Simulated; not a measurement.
Co2Sb2RhS2: input and output

Input file of the program:

```yaml
crystal:
  lattice:
    - [5.033522, 0.018379, 0.012021]
    - [0.022072, 6.084562, 0.032628]
    - [0.0089, 0.020116, 3.790401]
  atoms:
    - { symbol: Co, position: [0.28373, 0.995643, 0.002366] }
    - { symbol: Co, position: [0.71812, 0.499594, 0.502907] }
    - { symbol: Sb, position: [0.051632, 0.371552, 0.991552] }
    - { symbol: Sb, position: [0.961646, 0.876799, 0.502533] }
    - { symbol: S, position: [0.454003, 0.633429, 0.999202] }
    - { symbol: S, position: [0.541648, 0.133768, 0.496818] }
    - { symbol: Rh, position: [0.304206, 0.646567, 0.446681] }
kpoints:
  mp_grid: { grid: [4, 3, 5], shift: [0.5, 0.5, 0.5] }
magnetization:
  spin_polarized: false
scf:
  occupations: { method: fermi_dirac }
  lower_state_search: "off"
  max_iter: 200
hamiltonian:
  pseudopotentials: { kind: paw }
  xc: r2scan
basis:
  ecutwfc: 500
  fft_grid_basis: typed
output:
  forces: true
  stress: true
  eigenvalues: true
  bader: true
  populations: true
  elf: true
  write_potential: true
  volumetric_format: npy
  dos:
    e_range: [-12, 8]
    de: 0.05
    projected: { site_lists: { Co: [Co], Rh: [Rh], S: [S], Sb: [Sb] } }
checkpoint:
  read: saved_state
```

The saved state is an earlier solution for the same cell, perhaps on another mesh. 

Output (shortened):

```
SCF iter   1: F=-31485.1603 eV  Δρ=4.45e-3  dr2=4.53e-3  dr2_τ=1.09e-2
SCF iter   2: F=-31485.1565 eV  Δρ=3.71e-3  dr2=9.67e-3  dr2_τ=1.36e-3  recentre
SCF iter   3: F=-31485.1594 eV  Δρ=3.51e-3  dr2=6.34e-3  dr2_τ=1.64e-3
SCF iter   4: F=-31485.1634 eV  Δρ=1.71e-3  dr2=1.61e-3  dr2_τ=4.32e-4
SCF iter   5: F=-31485.1644 eV  Δρ=5.83e-4  dr2=3.46e-4  dr2_τ=3.92e-5
SCF iter   6: F=-31485.1646 eV  Δρ=1.89e-4  dr2=5.78e-5  dr2_τ=2.16e-6
SCF iter   7: F=-31485.1647 eV  Δρ=1.32e-4  dr2=1.71e-5  dr2_τ=9.19e-7
SCF iter   8: F=-31485.1647 eV  Δρ=4.73e-5  dr2=2.35e-6  dr2_τ=1.09e-7
SCF iter   9: F=-31485.1647 eV  Δρ=8.42e-6  dr2=1.20e-7  dr2_τ=4.53e-9
SCF iter  10: F=-31485.1647 eV  Δρ=1.47e-5  dr2=2.07e-7  dr2_τ=2.98e-9
SCF iter  11: F=-31485.1647 eV  Δρ=5.34e-6  dr2=2.99e-8  dr2_τ=3.72e-10
Free energy (F): -31485.1647 eV
Harris-Foulkes:  -31485.1647 eV  (|F-HF|=2.52e-8)
Internal energy: -31485.0232 eV  (E = F + TS)
E sigma→0 (E₀):  -31485.0939 eV
Entropy (-TS):   -0.1414 eV (-20.204 meV/atom)
Fermi energy:    14.2710 eV
--- Per-component energies (eV) ---
  E_band       = -1089.8760
  E_kinetic    = 2134.8508
  E_local      = -13390.9140  (includes V_loc(G=0)·N_el)
  E_nonlocal   = 2074.5248
  E_hartree    = 5767.2608
  E_xc         = -974.7742
  E_vxc        = -1175.4171  (∫ρ·V_xc dr)
  E_paw        = -17091.0870  (= ΣΔE_a)
  E_vpaw       = -2341.0325  (= ΣTr[D̂ρ^β])
  E_aug_tail   = 0.0007  (compensation charges beyond the density's cutoff)
  E_vtau       = 73.5997  (kinetic-family band-sum trace: ∫τ·v_τ [+ j·A + Jᵃ·Aᵃ] dr)
  E_ewald      = -10004.7173
  E_core_change = -0.1678  (= ΣΔE_core)
  E_smearing   = -0.1414  (= −TS)
--- Stress (GPa, compression-positive) ---
       26.3618     -14.2717      -8.4767
      -14.2717       7.0240       0.6733
       -8.4767       0.6733      23.3890
  P = ⅓ Tr σ = 18.9249 GPa (189.249 kbar)
--- Löwdin populations: 7 sites ---
  site symbol       q [e]
     0     Co     16.5790
     1     Co     16.6332
     2     Sb     14.8259
     3     Sb     14.7680
     4      S      5.9697
     5      S      6.3880
     6     Rh     17.0492
  spilling = 0.0085 (of n_electrons = 93.0000)
--- Bader charges: 7 sites ---
  site symbol  charge [e]  shift [e]
     0     Co      0.2840     0.0078
     1     Co      0.2615     0.0076
     2     Sb      0.4532     0.0018
     3     Sb      0.4982     0.0063
     4      S     -0.4661     0.0067
     5      S     -0.7185     0.0046
     6     Rh     -0.3123     0.0041
```

Absolute energies hang on the potentials; compare differences alone.

Origin: a cell with a point defect, so it need not be a known compound. Caveats: no spin polarisation, so a magnetic state may lie lower; the k mesh is coarse if the cell is a metal; atoms or cell far from equilibrium.

Cost: the run behind this (7 atoms in its input) took 2.6 min of wall time on 2 threads (processor not recorded). The program was a development build.
